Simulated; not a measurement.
The calculation used DFT PBE, scalar-relativistic, plane waves, PAW. All cells share a 420 eV cutoff and Γ-centred k meshes spaced about 0.3 Å⁻¹ or finer (0.25 for metals, 2π included). No spin polarisation in the final relaxations.

These are static total energies at zero pressure. All come from trial cells, and lower structures may exist.

Problem. Order these relaxed structures of Y₂Hf₂F by energy, lowest first, with the energy over the lowest of them.
1.

```
CELL_PARAMETERS angstrom
3.41291 0.00000 0.00000
-1.70645 2.95566 0.00000
0.00000 0.00000 11.03991
ATOMIC_POSITIONS crystal
Y 0.33333 0.66667 0.15800
Y 0.66667 0.33333 0.84200
Hf 0.66667 0.33333 0.38961
Hf 0.33333 0.66667 0.61039
F 0.00000 0.00000 0.00000
```

2.

```
CELL_PARAMETERS angstrom
1.67164 0.96512 11.34743
-1.67164 0.96512 11.34743
0.00000 -1.93024 11.34743
ATOMIC_POSITIONS crystal
Y 0.61374 0.61374 0.61374
Y 0.38626 0.38626 0.38626
Hf 0.13001 0.13001 0.13001
Hf 0.86999 0.86999 0.86999
F 0.00000 0.00000 0.00000
```

3.

```
CELL_PARAMETERS angstrom
3.37595 0.00000 0.00000
-1.68798 2.92366 0.00000
0.00000 0.00000 11.65570
ATOMIC_POSITIONS crystal
Y 0.33333 0.66667 0.30463
Y 0.00000 0.00000 0.96936
Hf 0.33333 0.66667 0.74283
Hf 0.00000 0.00000 0.53723
F 0.33333 0.66667 0.10595
```

4.

```
CELL_PARAMETERS angstrom
3.79257 0.00000 0.00000
0.00000 3.79257 0.00000
0.00000 0.00000 8.25017
ATOMIC_POSITIONS crystal
Y 0.00000 0.50000 0.67588
Y 0.50000 0.00000 0.32412
Hf 0.00000 0.50000 0.07280
Hf 0.50000 0.00000 0.92720
F 0.50000 0.50000 0.50000
```

Solution. 3 (0 meV/atom), 4 (12 meV/atom), 1 (23 meV/atom), 2 (49 meV/atom). Forms: 3 P3m1; 4 P-4m2; 1 P-3m1; 2 R-3m. Counting Hf or Y atoms around F (for each partner element, those within 1.25 times its shortest distance or 1.15 times the sum of covalent radii, where it is the nearest in units of that sum or under 1.3): cell 3 has F 4; cell 4 has F 4; cell 1 has F 6; cell 2 has F 6.

The k mesh leaves some 4 meV/atom of noise in the energy of each metallic cell. Spin–orbit coupling, which can matter for Hf, is left out. A magnetic state wasn't ruled out in cells without spin, among them P-4m2, P-3m1. Cells relaxed within their symmetry can be saddle points. Some candidate types were left out of the draw beforehand, so a known form may be missing.

Time and hardware: 8 of the runs behind this (PBE cell relaxation; inputs of 5 atoms) took 45 s to 4.5 min of wall time each (median 84 s), on one thread of Intel Xeon Platinum 8259CL (Skylake/Cascade Lake). Launch command: `dft run input.yaml --threads 1 --pin off --max-ram 2560MiB --backend cpu --events-out ev --progress --plain --runs-dir out`. The hosts were shared with other jobs. The program was a development build.
